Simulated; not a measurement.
**Calculated S-33 NMR of the central transition for SnS**

Cell: an entry of the Crystallography Open Database (COD), its atoms then relaxed with PBE in this cell.

Space group Pnma (No. 62); a = 11.3200, b = 4.0500, c = 4.2420 Å.

| site | Wyckoff | site symmetry | x | y | z |
| --- | --- | --- | --- | --- | --- |
| Sn | 4c | .m. | 0.1204 | 0.2500 | 0.1080 |
| S | 4c | .m. | 0.8517 | 0.2500 | 0.4769 |

One atom of each set is listed.

All values are calculated (DFT, LDA, plane waves and PAW, scalar-relativistic, 420 eV cutoff, Γ-centred 4×11×10 k-points, Fermi–Dirac smearing 0.02 eV), not measured.

S-33 has I = 3/2 and Q = -69.40 mb (Pyykkö 2018); at 18.8 T its Larmor frequency is ν₀ = 61.5 MHz. Only the quadrupole interaction is simulated: positions count from each site's isotropic chemical shift, and J coupling is left out, as are shift anisotropy and dipolar coupling, which fast spinning averages.

Simulated pattern of one S site (fast magic-angle spinning, Gaussian broadening 1 kHz):

(offset (kHz), height): (-24.61, 0), (-23.61, 4), (-22.61, 7), (-21.61, 7), (-20.61, 7), (-19.61, 7), (-18.61, 8), (-17.61, 8), (-16.61, 9), (-15.61, 30), (-14.61, 83), (-13.61, 76), (-12.61, 57), (-11.62, 51), (-10.62, 48), (-9.62, 48), (-8.62, 49), (-7.62, 51), (-6.62, 56), (-5.62, 67), (-4.62, 95), (-3.62, 100), (-2.62, 33), (-1.62, 1)

Q: Which |C_Q| and η does the pattern imply?

A: The pattern spans 21.0 kHz before broadening and its centre of gravity is at -9.51 kHz, which fixes P_Q; the places of the horns and steps fix η. That gives P_Q = 4.84 MHz, |C_Q| = 4.83 MHz and η = 0.09. The sign of C_Q can't be read from the pattern.

Without spin–orbit coupling (the program notes it for Sn) the gradients can shift by some per cent, and by up to a factor of two, as the program warns.

Timing: the run behind this (8 atoms in its input) took 54 s (wall time) on one thread of Intel Xeon Platinum 8488C (Sapphire Rapids), with a peak memory of 0.9 GiB. The command was `dft run input.yaml --threads 1 --pin off --max-ram 3072MiB --backend cpu --events-out ev --progress --plain --runs-dir out`. The host was shared, and the program was a development build.
